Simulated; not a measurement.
# YbN (Amm2, relaxed from a WC start): equation of state

The task here is to estimate one member of a computed series from the others.

Program: an electronic-structure code. Level of theory: DFT PBE+U (U_eff = 6 eV on Yb 4f), scalar-relativistic, plane waves, PAW. These are calculated values, not measurements.

2 further runs of the same task are left out: 2 that didn't finish. Runs told in other sessions of the task aren't counted.

## The starting structure

The structure is orthorhombic, space group Amm2 (No. 38). The conventional cell has a = 2.993 Å, b = 3.283 Å, c = 5.723 Å, α = 90.00°, β = 90.00°, γ = 90.00°. Yb (site symmetry mm2) has 6 N at 2.41 to 2.42 Å in its first shell of neighbours. N (site symmetry mm2) is surrounded by 6 Yb at 2.41 to 2.42 Å.

Coordinates:

```cif
data_structure
_symmetry_space_group_name_H-M 'P 1'
_symmetry_Int_Tables_number 1
_cell_length_a 3.2827
_cell_length_b 3.2990
_cell_length_c 2.9930
_cell_angle_alpha 90.000
_cell_angle_beta 90.000
_cell_angle_gamma 119.837
_cell_volume 28.12
loop_
_atom_site_label
_atom_site_type_symbol
_atom_site_fract_x
_atom_site_fract_y
_atom_site_fract_z
_atom_site_occupancy
Yb1 Yb 0.99834 0.99669 0.00000 1
N1 N 0.66832 0.33664 0.50000 1
```

This cell comes from an earlier session at PBE+U (U_eff = 6 eV on Yb 4f): 14.058 Å³/atom at -0.11 GPa, on a 10×10×10 mesh.

Volume factors to run: 0.980, 1.020, 0.960, 1.040, 1.070, 1.100, 0.945.

Set-up of the first run:

input.yaml reads:

```yaml
crystal:
  lattice:
    - [3.2606793361, 0.0, 0.0]
    - [-1.6303396681, 2.8425074023, 0.0]
    - [0.0, 0.0, 2.9729225097]
  atoms:
    - { symbol: Yb, position: [-0.0016557926, -0.0033115851, 0.0], spin: 1.03 }
    - { symbol: "N", position: [0.6683224592, 0.3366449185, 0.5] }
basis:
  ecutwfc: 420
  ecutrho_ratio: 4
kpoints:
  mp_grid: { grid: [10, 10, 10] }
hamiltonian:
  xc: pbe
  hubbard:
    sites:
      - { species: Yb, l: f, u_eff: 6.0, starting_ns: start.occupation_matrices }
    ns_hold: { iters: 6 }
scf:
  occupations: { method: gaussian, width: 0.05 }
  lower_state_search: "off"
output:
  forces: true
  stress: true
  eigenvalues: true
  populations: true
magnetization:
  spin_polarized: true
relax:
  f_tol: 0.01
  max_steps: 40
  cell: { stress_tol: 0.1, fix: [volume] }
```

start.occupation_matrices holds the open shells' occupation matrices from the neighbouring geometry.

On the command line:

```sh
> dft run input.yaml --threads 2 --pin off --max-ram 2662MiB --backend cpu --events-out ev --progress --plain --runs-dir out
```

Steps of the session up to this table: Volume × 0.980; Scaling the volume by 1.020; Volume × 0.960; Volume × 1.040; Scaling the volume by 1.070; Scaling the volume by 1.100; At 0.945 of the relaxed volume.

One of the session's tables, all rows but one given; the rest of the session is left out.

It belongs to the step «Energy and pressure against volume». 

```
volume (Å³/atom)  energy (meV/atom)  pressure (GPa)  moment of atom 1 (μB)
          13.285              20.70            9.16                   0.95
          13.496              10.55            6.36                   0.95
          13.777               2.45            2.97                   0.94
          14.058               0.00           -0.11                   0.94
          14.340               2.66           -2.86                   0.93
          14.621               9.92           -5.30                   0.93
          15.043                  ?               ?                      ?
          15.464              53.72          -10.94                   0.89
```

Q: Estimate the row for volume (Å³/atom) = 15.043 from the others.

Worked estimate for «energy (meV/atom)». A straight line through the neighbours (14.621, 9.92) and (15.464, 53.72) gives 9.92 + (53.72 − 9.92) × (15.043 − 14.621) / (15.464 − 14.621) = 31.85; a parabola fitted to 3 rows on both sides gives 27.72.

The run gave: energy (meV/atom): 28.15; pressure (GPa): -8.37; moment of atom 1 (μB): 0.91. In «energy (meV/atom)» the line misses by +3.70 and the parabola by -0.43.

Caveats from the session: Warnings in the runs' records: filled band counts differ across k points, stability check not made, negative readings unjudged.

Cost: 8 of the runs behind this (inputs of 2 atoms) needed 49 s to 2 min of wall time each (median 86 s), on 2 threads of Arm Neoverse V2. The hosts were shared, so the times are rough. The program was a development build.
